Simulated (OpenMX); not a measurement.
Crystal: TiBr2.

```xyz
3
Lattice="2.0717 1.1961 6.2634 -2.0717 1.1961 6.2634 0.0000 -2.3922 6.2634" Properties=species:S:1:pos:R:3 pbc="T T T"
Ti    0.0000    0.0000    0.0000
Br    0.0000    0.0000    4.7352
Br    0.0000    0.0000   14.0552
```

The cell was built by a generator and needn't be a form met in nature.

Program: OpenMX 3.8.5. Alike in all runs: cell as given; smearing fermi-dirac 0.05 eV.

Question: Order these runs on this cell by their band gap on the k mesh, lowest first.
A. level PBE+U; potentials or basis OpenMX 2013 PBE set, Ti7.0-s3p2d2, Br7.0-s3p2d2, grid cutoff 400 Ry; spin collinear, ferromagnetic start; U Ti U = 8 eV; k mesh 7 × 7 × 7; hubbard projector dual; mixing scheme rmm-diis
B. level LDA+U; potentials or basis OpenMX 2013 LDA set, Ti7.0-s3p2d2, Br7.0-s3p2d2, grid cutoff 400 Ry; spin collinear, random start; U Ti U = 4.5 eV; k mesh 5 × 5 × 5; hubbard projector dual; mixing scheme rmm-diisk; other keys scf.eigen.lib = lapack; scf.lapack.dste = dstevx
C. level LDA+U; potentials or basis OpenMX 2013 LDA set, Ti7.0-s3p2d2, Br7.0-s3p2d2, grid cutoff 400 Ry; spin collinear, ferromagnetic start; U Ti U = 3 eV; k mesh 7 × 7 × 7; hubbard projector full; mixing scheme rmm-diisk

Answer: C (1.96 eV), B (3.37 eV), A (4.26 eV).

Caveats: U acts on the first radial function of the shell alone, so its value doesn't carry over to other programs; the basis of atomic orbitals isn't converged, which shifts pressures, moduli and gaps; an odd mesh through Γ misses points on the zone boundary, where band edges often lie (some runs).

Run times: 3 timed runs behind this (inputs of 3 atoms) needed 2.5 to 3.6 min of wall time each, on one thread of Arm Neoverse V2. For example: LDA+U single point, 3.3 min; PBE+U band structure, 3.6 min. Launch command: `openmx TiBr2.dat -nt 1 > TiBr2.std`. This isn't a like-for-like benchmark. The hosts were shared with other jobs, which can slow a run.
